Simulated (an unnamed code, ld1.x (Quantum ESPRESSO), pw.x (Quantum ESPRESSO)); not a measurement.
## From atom to crystal: TM potential for K

ld1.x (Quantum ESPRESSO) 7.5 input, shortened:

```
&input
   title='K', zed=19., rel=1, dft='PBE', iswitch=3,
   config='[Ar] 3d-2 4s1 4p0'
 /
 &inputp
   pseudotype=2, tm=.true., lloc=-2, rcloc=2.85,
   nlcc=.false.
 /
3
4S  1  0   1.00   0.00  2.80  2.80  0.0
4P  2  1   0.00   0.00  3.00  3.00  0.0
3D  3  2  -2.00  -0.05  2.85  2.85  0.0
 &test
   configts(1)='4s1 4p0'
 /
```

Atomic tests: cutoffs needed: 6 Ry and 8 Ry (the cutoffs (Ry, on a coarse ladder) from which the occupation-weighted sum of valence levels, in a spherical-Bessel basis at the reference potential, stays within 10 and 1 mRy of its value at 400 Ry); ghost test: no extra level below or beside the all-electron valence levels (s, p, d, f tested) (spherical-Bessel basis up to 400 Ry, 20 bohr box); largest excitation error: +77 meV (all-electron minus pseudo) for 4s0 4p1, out of 2 test configurations.

Crystal test: bcc K in pw.x 7.5, no spin, 9³ k-points, Fermi–Dirac smearing 0.01 Ry, cutoffs 35/140 Ry. The reference is all-electron LAPW (unnamed code) with the same functional, mesh and smearing; V0 and B0 come from Birch–Murnaghan fits to the pressures at five volumes. Errors are pseudo minus all-electron; Δ is the rms difference of the E(V) curves that follow from these fits, minima aligned, over ±6 % about the mean V0. Mesh and smearing are coarse, so the numbers serve the comparison and aren't converged zero-temperature values; the lattice is a test structure that the element need not adopt.

All-electron: a0 = 5.292 Å (V0 = 74.09 Å³/atom), B0 = 3.5 GPa.

Task: How far does the potential miss the all-electron equation of state?

Result: mean pressure error (GPa): +0.10; a0 (Å): 5.348; a0 error (%): +1.07; B0 error (%): -13.5; Δ (meV/atom): 1.7. This is a poor potential for the solid. The logarithmic derivative shows an extra or strongly shifted pseudo pole above the reference energy (p near 1.05 Ry).

```
V (Å³/atom)  P all-electron (GPa)  P pseudo (GPa)
     70.599                  0.19            0.28
     72.457                  0.08            0.18
     74.315                 -0.01            0.09
     76.173                 -0.09            0.01
     78.031                 -0.16           -0.06
```

Task: At the middle volume, how do free energy and pressure move when the wave cutoff is lowered (ecutrho kept at four times it)?

Result:

| cutoff (Ry) | shift of F (meV/atom) | shift of P (GPa) |
| --- | --- | --- |
| 16 | +7.1 | -0.03 |
| 21 | +2.2 | -0.00 |
| 28 | +0.4 | -0.01 |

The run at the middle volume (35 k-points, 10 iterations) took about 6.2 s on one core of a shared host (Intel(R) Xeon(R) 6975P-C, 64 threads, 248 GiB, load 27).
